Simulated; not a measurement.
SnI2 built on the fluorite prototype, relaxed with r2SCAN. The symmetry is Fm-3m (No. 225, cubic); a = 7.829 Å in the conventional setting, 39.99 Å³ an atom. Sn is surrounded by 8 I at 3.39 Å; I is surrounded by 4 Sn at 3.39 Å.

The axes x, y and z are those of this cell:
```
CELL_PARAMETERS angstrom
0.00000 3.91440 3.91440
3.91440 0.00000 3.91440
3.91440 3.91440 0.00000
ATOMIC_POSITIONS crystal
Sn 0.00000 0.00000 0.00000
I 0.25000 0.25000 0.25000
I 0.75000 0.75000 0.75000
```

Unstrained: The PBE gap is indirect, 1.445 eV (X to Γ–X (0.47 of the way from Γ)), below the direct gap of 1.727 eV at X. With r2SCAN the valence top lies at X and the conduction bottom at Γ–X (0.47 of the way from Γ), 1.754 eV higher; the smallest vertical gap, at X, is 2.121 eV. HSE06 gives an indirect gap of 2.129 eV, from X to Γ–X (0.47 of the way from Γ); the least direct gap is 2.473 eV at X. Meshes: PBE 6×6×6, r2SCAN 6×6×6, HSE06 4×4×4. Strains are changes of length per length, and xy shears are angles. After each strain the atoms were relaxed again with r2SCAN within the symmetry that the strain leaves, so tilts or polar shifts that break it weren't tested; points keep the names that they have in the unstrained zone. The calculation is spin-unpolarised, and the structure need not be a phase that has been made.

(1) Apply epitaxial +3.6 % in the xy plane, free normal strain -1.11 %. How far does the gap move, against the unstrained cell?

(2) Estimate what xy shear, engineering strain (angle) +5.4 % does to the gap.

Answers

(1) PBE: the gap goes from 1.445 to 1.177 eV (-0.268 eV); the edges go from X → Γ–X (0.47) to X → Γ–X (0.51). r2SCAN: the gap goes from 1.754 to 1.463 eV (-0.291 eV); the edges go from X → Γ–X (0.47) to X → Γ–X (0.51). The r2SCAN energy rises by 20.6 meV an atom.

(2) PBE: the gap goes from 1.445 to 1.451 eV (+0.006 eV); the edges go from X → Γ–X (0.47) to X → (0.008, 0.234, 0.242). r2SCAN: the gap goes from 1.754 to 1.760 eV (+0.006 eV); the edges go from X → Γ–X (0.47) to X → (0.008, 0.234, 0.242). The r2SCAN energy rises by 0.4 meV an atom.

No spin-orbit coupling is included; it can move band edges with weight on the heavy atoms by tenths of an eV.

Where an edge lies off the special points, it is a point of the mesh or the k point where a search put PBE's edge or least direct gap, reused for the other functionals, whose own edges may lie a little apart.

Coordinates of k points refer to the reciprocal vectors of the primitive cell of the runs.

The meshes of the hybrids are coarse, so their gaps aren't converged to the digits shown.

Wall time of the runs with 3 atoms in the input: PBE single point (3 runs), 1.3 to 3.2 s each; r2SCAN single point (3 runs), 3.3 to 8 s each; HSE06 single point, 45 s. They ran on 4 threads of Arm Neoverse V1 or Intel Xeon Platinum 8488C (Sapphire Rapids). Launch command of the longest: `dft run input.yaml --threads 4 --pin off --max-ram 4608MiB --backend cpu --events-out ev --progress --plain --runs-dir out`. Each time covers all that its run computed. The hosts were shared with other jobs. The program was a development build.
